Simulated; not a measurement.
Molecular dynamics on a 2×2×1 supercell (12 atoms) of PtSe2 (CdI2 type), relaxed with r2SCAN+rVV10. Forces come from r2SCAN in a PAW code: a Nosé-Hoover thermostat at fixed volume, 1000 K, steps of 3 fs. Spin polarisation is off, nuclei are classical, and the run is far too short for thermal averages.

```yaml
crystal:
  lattice:
    - [7.4573007275, 0.0, 0.0]
    - [-3.7286503637, 6.4582118736, 0.0]
    - [0.0, 0.0, 5.2771566385]
  atoms:
    - { symbol: Pt, position: [0.0, 0.0, 0.0] }
    - { symbol: Se, position: [0.1666666667, 0.3333333333, 0.2462188963] }
    - { symbol: Se, position: [0.3333333333, 0.1666666667, 0.7537811037] }
    - { symbol: Pt, position: [0.0, 0.5, 0.0] }
    - { symbol: Se, position: [0.1666666667, 0.8333333333, 0.2462188963] }
    - { symbol: Se, position: [0.3333333333, 0.6666666667, 0.7537811037] }
    - { symbol: Pt, position: [0.5, 0.0, 0.0] }
    - { symbol: Se, position: [0.6666666667, 0.3333333333, 0.2462188963] }
    - { symbol: Se, position: [0.8333333333, 0.1666666667, 0.7537811037] }
    - { symbol: Pt, position: [0.5, 0.5, 0.0] }
    - { symbol: Se, position: [0.6666666667, 0.8333333333, 0.2462188963] }
    - { symbol: Se, position: [0.8333333333, 0.6666666667, 0.7537811037] }
kpoints:
  mp_grid: { grid: [3, 3, 4] }
hamiltonian:
  xc: r2scan
scf:
  occupations: { method: fermi_dirac, width: 0.086 }
md:
  ensemble: nvt_nose_hoover
  temperature: 1000
  timestep: 3.0
  n_steps: 20
  initial_velocities: maxwell_boltzmann
  seed: 3949
```

Command: `dft run input.yaml --threads 4 --pin off --max-ram 3686MiB --backend cpu --events-out ev --progress --plain --runs-dir out`. It ended after 7.6 min on 4 threads of Arm Neoverse V1, with other jobs on the host; peak host memory 2 GiB.

```
step  t (fs)  T (K)  free energy F from step 0 (meV/atom)  kinetic energy (meV/atom)  largest force (eV/Å)
   0       0   1000                                   0.0                      118.5                  0.02
   1       3    990                                   1.2                      117.2                  0.29
   2       6    958                                   5.0                      113.5                  0.59
   3       9    905                                  11.3                      107.2                  0.91
   4      12    834                                  19.7                       98.8                  1.24
   5      15    748                                  30.0                       88.7                  1.57
   6      18    652                                  41.5                       77.3                  1.89
   7      21    552                                  53.6                       65.3                  2.19
   8      24    453                                  65.5                       53.6                  2.46
   9      27    362                                  76.5                       42.9                  2.69
  10      30    285                                  85.8                       33.8                  2.87
  11      33    228                                  92.8                       27.0                  2.98
  12      36    192                                  97.2                       22.8                  3.03
  13      39    180                                  98.8                       21.3                  3.01
  14      42    191                                  97.8                       22.6                  2.93
  15      45    221                                  94.4                       26.2                  2.79
  16      48    268                                  89.2                       31.8                  2.61
  17      51    327                                  82.8                       38.7                  2.40
```

The temperature starts at 1000 K, is lowest at step 13 (180 K, 39 fs) and ends at 327 K. The thermostat hasn't had time to restore it. The atoms start on their lattice sites with kinetic energy alone, so much of it first passes into potential energy. By the last step the atoms have moved 0.14 Å in the root mean square, the drift of the whole cell taken out, 0.22 Å at most. The job's limit cut the run after 17 of 20 steps.

Positions (Å) and forces (eV/Å) at step 17:
```
Pt  -0.056   0.004   0.009     0.201   1.187   0.119
Se   0.061   2.178   1.278    -0.631   0.038  -0.218
Se   1.890   1.063   4.031     0.137  -0.615  -0.426
Pt  -1.872   3.277  -0.095     0.116  -1.159   0.272
Se  -1.896   5.307   1.094     0.077   0.762   2.269
Se   0.039   4.334   3.869     0.122  -0.130   0.725
Pt   3.793  -0.067   0.143    -1.765   0.722  -1.190
Se   3.704   2.188   1.370     0.339  -0.002  -0.406
Se   5.374   1.085   4.042     1.742   0.070  -0.521
Pt   1.918   3.171  -0.058    -0.342   1.481   0.805
Se   1.866   5.398   1.407     0.505  -0.869  -0.367
Se   3.741   4.460   4.018    -0.501  -1.485  -1.063
```
